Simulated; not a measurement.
Molecular dynamics on a 1×1×1 supercell (4 atoms) of AlGaP₂ (ordering on zincblende), relaxed with r2SCAN. Forces come from PBE: constant energy and volume (NVE), velocities drawn at 450 K, steps of 2 fs. Classical nuclei, no spin polarisation; a few dozen steps show the first response, not equilibrium. The structure comes from a prototype and may be hypothetical.

```yaml
crystal:
  lattice:
    - [1.9325469429, 1.1157564977, 6.3113310738]
    - [-1.9325469429, 1.1157564977, 6.3113310738]
    - [0.0, -2.2315129954, 6.3113310738]
  atoms:
    - { symbol: Al, position: [1.0001862369, 0.0001862369, 0.0001862369] }
    - { symbol: Ga, position: [0.4998881682, 0.4998881682, 0.4998881682] }
    - { symbol: P, position: [0.3749047532, 0.3749047532, 0.3749047532] }
    - { symbol: P, position: [0.8750208418, 0.8750208418, 0.8750208418] }
kpoints:
  mp_grid: { grid: [4, 4, 4] }
hamiltonian:
  xc: pbe
scf:
  occupations: { method: fermi_dirac, width: 0.039 }
md:
  ensemble: nve
  temperature: 450
  timestep: 2.0
  n_steps: 20
  initial_velocities: maxwell_boltzmann
  seed: 1042
```

Command: `dft run input.yaml --threads 4 --pin off --max-ram 3686MiB --backend cpu --events-out ev --progress --plain --runs-dir out`. It took 21 s on 4 threads of Arm Neoverse V1, with other jobs on the host; peak host memory 0.44 GiB.

| step | t (fs) | T (K) | free energy F from step 0 (meV/atom) | kinetic energy (meV/atom) | largest force (eV/Å) |
| --- | --- | --- | --- | --- | --- |
| 0 | 0 | 450 | 0.0 | 43.6 | 0.08 |
| 1 | 2 | 441 | 0.9 | 42.8 | 0.25 |
| 2 | 4 | 420 | 3.0 | 40.7 | 0.44 |
| 3 | 6 | 388 | 6.1 | 37.6 | 0.62 |
| 4 | 8 | 349 | 9.9 | 33.8 | 0.77 |
| 5 | 10 | 305 | 14.1 | 29.6 | 0.91 |
| 6 | 12 | 262 | 18.4 | 25.4 | 1.02 |
| 7 | 14 | 220 | 22.4 | 21.4 | 1.11 |
| 8 | 16 | 185 | 25.8 | 17.9 | 1.17 |
| 9 | 18 | 157 | 28.5 | 15.2 | 1.21 |
| 10 | 20 | 139 | 30.3 | 13.5 | 1.23 |
| 11 | 22 | 131 | 31.0 | 12.7 | 1.23 |
| 12 | 24 | 134 | 30.8 | 13.0 | 1.21 |
| 13 | 26 | 147 | 29.5 | 14.2 | 1.16 |
| 14 | 28 | 168 | 27.5 | 16.3 | 1.10 |
| 15 | 30 | 196 | 24.7 | 19.0 | 1.02 |
| 16 | 32 | 228 | 21.6 | 22.1 | 0.92 |
| 17 | 34 | 262 | 18.4 | 25.4 | 0.80 |
| 18 | 36 | 294 | 15.2 | 28.5 | 0.67 |
| 19 | 38 | 321 | 12.5 | 31.1 | 0.52 |
| 20 | 40 | 342 | 10.5 | 33.1 | 0.48 |

The temperature starts at 450 K, is lowest at step 11 (131 K, 22 fs) and ends at 342 K. The atoms start on their lattice sites with kinetic energy alone, so much of it first passes into potential energy. The conserved energy stays within 0.15 meV an atom. 

Positions (Å) and forces (eV/Å) at step 20:
```
Al   2.055   1.157   6.281    -0.212   0.140   0.293
Ga  -0.070  -0.037   9.483     0.184   0.282  -0.341
P    0.109   0.059   7.113     0.010  -0.220  -0.286
P   -0.057  -0.011  16.542     0.018  -0.202   0.335
```
